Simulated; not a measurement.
Theory: DFT PBE, scalar-relativistic, plane waves, PAW. Settings: cutoff 420 eV, Γ-centred meshes spaced at most about 0.3 Å⁻¹, and about 0.25 Å⁻¹ or finer for metals (2π included), Gaussian smearing. No spin polarisation.

Formation energies are uncorrected and refer to the elements' standard structures at the same level (O₂ as a molecule).

All energies are static (0 K, no zero-point motion). Only the structures computed here compete, so a lower one can exist. The cell is a metal run without spin; a magnetic state may lie lower.

A search for Nb5O gave 4 distinct relaxed structures. Coordination counts Nb atoms around O (those within 1.25 times the shortest such distance or 1.15 times the sum of covalent radii; a plus sign parts nearer from farther groups; the shortest distance is added where it is long for a bond). Cells relaxed within their symmetry can be saddle points.

Task: What is the best candidate for Nb5O?

Result: The one with space group P-6m2 (No. 187), reached from: LiMg5 type (P-6m2). It has a = 2.895 Å, c = 13.439 Å, 16.3 Å³/atom, no gap on the mesh. Nb on a site of symmetry 3m is surrounded by 3 O at 2.28 Å and 10 Nb at 2.89–3.09 Å; around Nb on a second site of symmetry 3m lie 12 Nb at 2.89–3.10 Å; around Nb on a site of symmetry -6m2 lie 6 Nb at 2.89 Å and 6 Nb at 3.10 Å; O is surrounded by 6 Nb at 2.28 Å and 6 O at 2.89 Å. Its energy over the elements is −0.40 eV/atom. It lies below the elements, which doesn't yet make it stable against other compounds or structures. An observed structure of this formula, if there is one, may be missing.

```xyz
6
Lattice="2.8946 0.0000 0.0000 -1.4473 2.5068 0.0000 0.0000 0.0000 13.4390" Properties=species:S:1:pos:R:3 pbc="T T T"
Nb    0.0000    0.0000   11.8933
Nb    1.4473    0.8356    9.3317
Nb    0.0000    0.0000    6.7195
Nb    1.4473    0.8356    4.1073
Nb    0.0000    0.0000    1.5457
O     1.4473    0.8356    0.0000
```

Task: How much higher is the P6/mmm structure with 19.5 Å³/atom and coordination O 6+12 from 3.0 Å (reached from: YRh5 type (P6/mmm))?

Result: 1.48 eV/atom. It has no gap on its mesh.

Task: How much higher is the F-43m structure with 18.4 Å³/atom and coordination O 16 from 3.2 Å (reached from: ErCu5 type (F-43m))?

Result: 1.18 eV/atom. It has no gap on its mesh.
